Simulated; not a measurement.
The calculation used DFT PBE, scalar-relativistic, plane waves, PAW. Settings: cutoff 420 eV, Γ-centred meshes spaced at most about 0.3 Å⁻¹, and about 0.25 Å⁻¹ or finer for metals (2π included), Gaussian smearing. No spin polarisation.

Temperature and zero-point effects are left out.

Compare these two cells of CdHg3S4, each relaxed at this level.

A.

Space group P3m1 (No. 156). a = 4.229 Å, b = 4.229 Å, c = 13.784 Å, α = 90.00°, β = 90.00°, γ = 120.00°
| atom | site | symmetry | x | y | z |
| --- | --- | --- | --- | --- | --- |
| Cd | 1b | 3m. | 0.3333 | 0.6667 | 0.9994 |
| Hg | 1c | 3m. | 0.6667 | 0.3333 | 0.2490 |
| Hg | 1c | 3m. | 0.6667 | 0.3333 | 0.7519 |
| Hg | 1b | 3m. | 0.3333 | 0.6667 | 0.5001 |
| S | 1c | 3m. | 0.6667 | 0.3333 | 0.4376 |
| S | 1c | 3m. | 0.6667 | 0.3333 | 0.9405 |
| S | 1b | 3m. | 0.3333 | 0.6667 | 0.1866 |
| S | 1b | 3m. | 0.3333 | 0.6667 | 0.6889 |

B.

Space group I-42m (No. 121). a = 5.973 Å, b = 5.973 Å, c = 11.948 Å, α = 90.00°, β = 90.00°, γ = 90.00°
```json
{"atom": "Cd", "site": "2a", "symmetry": "-42m", "x": "0.0000", "y": "0.0000", "z": "0.0000"}
{"atom": "Hg", "site": "2b", "symmetry": "-42m", "x": "0.5000", "y": "0.5000", "z": "0.0000"}
{"atom": "Hg", "site": "4d", "symmetry": "-4..", "x": "0.5000", "y": "0.0000", "z": "0.2500"}
{"atom": "S", "site": "8i", "symmetry": "..m", "x": "0.2517", "y": "0.2517", "z": "0.3758"}
```

Task: Which would you expect to be lower, and how large is the difference?

Result: They are level within the accuracy (under 1 meV/atom apart). A has Cd and Hg ordered on wurtzite sites, space group P3m1 (No. 156), 26.7 Å³/atom and no gap on its mesh; B has Cd and Hg ordered on zinc blende sites, space group I-42m (No. 121), 26.6 Å³/atom and no gap. In A, Cd is surrounded by 4 S at 2.57–2.58 Å; Hg on its first site has 4 S at 2.59–2.60 Å; S on its first site has 4 Hg at 2.59–2.60 Å; 5 more sites not described. In B, Cd is surrounded by 4 S at 2.57 Å; Hg on a site of symmetry -42m is surrounded by 4 S at 2.59 Å; around S lie 1 Cd at 2.57 Å and 3 Hg at 2.59 Å; 1 more site not described. Both come from invented guesses.

The k mesh leaves some 4 meV/atom of noise in the energy of each metallic cell. Spin–orbit coupling, which can matter for Hg, is left out. Cells relaxed within their symmetry can be saddle points.
